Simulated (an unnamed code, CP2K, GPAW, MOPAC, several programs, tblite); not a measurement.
# Many methods on one cell: HgBr₂ (2H-MoS2 type)

HgBr₂ in the 2H-MoS2-type structure, relaxed with r2SCAN+rVV10 in the unnamed code, was computed with several methods. It is hexagonal, P6_3/mmc (No. 194); conventional cell a = 3.876 Å, c = 13.311 Å, 28.86 Å³ an atom. Hg is surrounded by 6 Br at 2.85 Å; Br is surrounded by 3 Hg at 2.85 Å. Simulation only: spin-unpolarised, and no claim that this is the phase found in nature.

```cif
data_structure
_symmetry_space_group_name_H-M 'P 1'
_symmetry_Int_Tables_number 1
_cell_length_a 3.8757
_cell_length_b 3.8757
_cell_length_c 13.3109
_cell_angle_alpha 90.000
_cell_angle_beta 90.000
_cell_angle_gamma 120.000
_cell_volume 173.15
loop_
_atom_site_label
_atom_site_type_symbol
_atom_site_fract_x
_atom_site_fract_y
_atom_site_fract_z
_atom_site_occupancy
Hg1 Hg 0.33333 0.66667 0.25000 1
Hg2 Hg 0.66667 0.33333 0.75000 1
Br1 Br 0.66667 0.33333 0.38249 1
Br2 Br 0.66667 0.33333 0.11751 1
Br3 Br 0.33333 0.66667 0.88249 1
Br4 Br 0.33333 0.66667 0.61751 1
```

Gaps and times are for a single point on this cell; volume and bulk modulus come from each method's own relaxation or energy curve at fixed shape, which is too stiff where a cell has free coordinates or axes. Times are rough, from shared hosts (Arm Neoverse V2), and each method has its own mesh and cell size. A double dagger marks a value from a curve with shape and coordinates held. PM6 (MOPAC), PM7 (MOPAC), GFN1-xTB (tblite), GFN2-xTB (tblite) treat a cluster of cells at its zone centre, which samples few k points: where these miss a band edge, the gap comes out too large for that reason alone. Gaps from k meshes are read at a limited set of points (mesh, symmetry points, PBE's band edges), so each method's own least gap may be somewhat smaller. xTB and the PM methods were fitted mostly to molecules, and can miss a solid's gap by electronvolts. Minimal bases can be far off for gaps. Curves at held shape can't give the bulk modulus of a layered or molecular crystal, so none is listed. GLLB-SC's gap includes the derivative discontinuity. d marks a direct gap, i an indirect one (no mark: not told apart), a dash a value that wasn't computed or didn't pass its checks.

| method | kind | gap (eV) | own volume (Å³/atom) | bulk modulus (GPa) | atoms computed | processor time |
| --- | --- | --- | --- | --- | --- | --- |
| GFN1-xTB (tblite) | tight binding | 3.36 | 28.09‡ | – | 54 | – |
| GFN2-xTB (tblite) | tight binding | 3.11 | – | – | 54 | – |
| light PBE (260 eV, its own mesh) | light plane-wave | 1.16 i | – | – | 6 | 3.3 s |
| PM6 (MOPAC) | semi-empirical | 7.22 | – | – | 54 | – |
| PM7 (MOPAC) | semi-empirical | 7.16 | – | – | 54 | – |
| PBE/SZV (CP2K) | small basis | 1.33 i | – | – | 6 | – |
| PBE | semilocal | 1.14 i | – | – | 6 | 14 s |
| PBE/DZVP (CP2K) | small basis | 1.25 i | 31.09‡ | – | 6 | – |
| r2SCAN | semilocal | 1.50 i | – | – | 6 | 31 s |
| GLLB-SC (GPAW) | model potential | 2.31 | – | – | 6 | – |

Against r2SCAN (1.50 eV) the nearest gap at the points sampled is that of PBE/SZV (CP2K) (-0.17 eV) and the farthest that of PM6 (MOPAC) (+5.72 eV). r2SCAN is only a yardstick of convenience: semilocal gaps usually lie below measured ones, which GLLB-SC and hybrids aim to mend.

Spin-orbit coupling is left out; in compounds of Pb, Bi, Tl or Hg it can lower a gap by up to about 1 eV, split its edges or invert the bands.
